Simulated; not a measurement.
Theory: DFT PBE, scalar-relativistic, plane waves, PAW. All cells share a 420 eV cutoff and Γ-centred k meshes spaced at most about 0.3 Å⁻¹ (about 0.25 or finer for metals, 2π included). Spin is collinear.

All energies are static (0 K, no zero-point motion).

Question: Order these relaxed structures of CsGd3S by energy, lowest first, with the energy over the lowest of them.
A.
(parallel moments up to 7.1 μB)
```xyz
5
Lattice="5.6170 0.0000 0.0000 0.0000 5.6170 0.0000 0.0000 0.0000 5.6170" Properties=species:S:1:pos:R:3 pbc="T T T"
Cs    0.0000    0.0000    0.0000
Gd    0.0000    2.8085    2.8085
Gd    2.8085    2.8085    0.0000
Gd    2.8085    0.0000    2.8085
S     2.8085    2.8085    2.8085
```

B.
(parallel moments up to 7.1 μB)
```xyz
5
Lattice="4.0755 2.3530 3.0705 -4.0755 2.3530 3.0705 0.0000 -4.7060 3.0705" Properties=species:S:1:pos:R:3 pbc="T T T"
Cs    0.0000    0.0000    3.8052
Gd    0.0000    2.1068    7.1968
Gd   -1.8245   -1.0534    7.1968
Gd    1.8245   -1.0534    7.1968
S     0.0000    0.0000    9.1473
```

Answer: B (0 meV/atom), A (15 meV/atom). Forms: B R3m; A antiperovskite type, Pm-3m. Counting Cs or Gd atoms around S (for each partner element, those within 1.25 times its shortest distance or 1.15 times the sum of covalent radii, where it is the nearest in units of that sum or under 1.3; a plus sign parts groups by distance over the sum of covalent radii): B has S 6+1+3; A has S 6. Both come from invented guesses.

For metals, differences of a few meV/atom aren't resolved. The 4f shell of Gd is treated without a Hubbard U, which places its levels poorly. Another magnetic order may lie lower. Cells relaxed within their symmetry can be saddle points. Some structure types and database cells were kept out of the candidates from the start, so a known form may be missing.
